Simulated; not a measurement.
Ribbons are cut from the relaxed WS2 monolayer (P-6m2, bond 2.42 Å, gap on the mesh 1.81 eV); N counts dimer lines (armchair) or zigzag chains, and the edge energy is per length, the mean of both edges over the sheet.

The calculation used DFT PBE, scalar-relativistic, plane waves, PAW.

Cutoff 420 eV, Gaussian smearing of 0.05 eV, energies at zero smearing, symmetry of each start kept, collinear spin where a moment is listed.

Problem. Order these by edge energy, lowest first.
A. armchair, N = 7
B. zigzag, N = 3, edge spins started opposed

Solution. B (0.730 eV/Å), A (0.762 eV/Å).

```tsv
start	atoms	k mesh	edge energy (eV/Å)	period (Å)	gap on the mesh (eV)	size of the moment (μB per cell)
zigzag, N = 3, edge spins started opposed	9	1×1×17	0.730	3.118	0	0.70
armchair, N = 7	21	1×1×6	0.762	5.466	0.37	-
```

A dash: not computed, or not clear enough to read.

Spin-orbit coupling is left out, which matters for the bands of heavy elements.

Edges run without spin may have a lower magnetic state.

Cost: 2 runs of about 8.4 core-minutes in all, on AMD EPYC 9R45 (Zen 5) (shared hosts).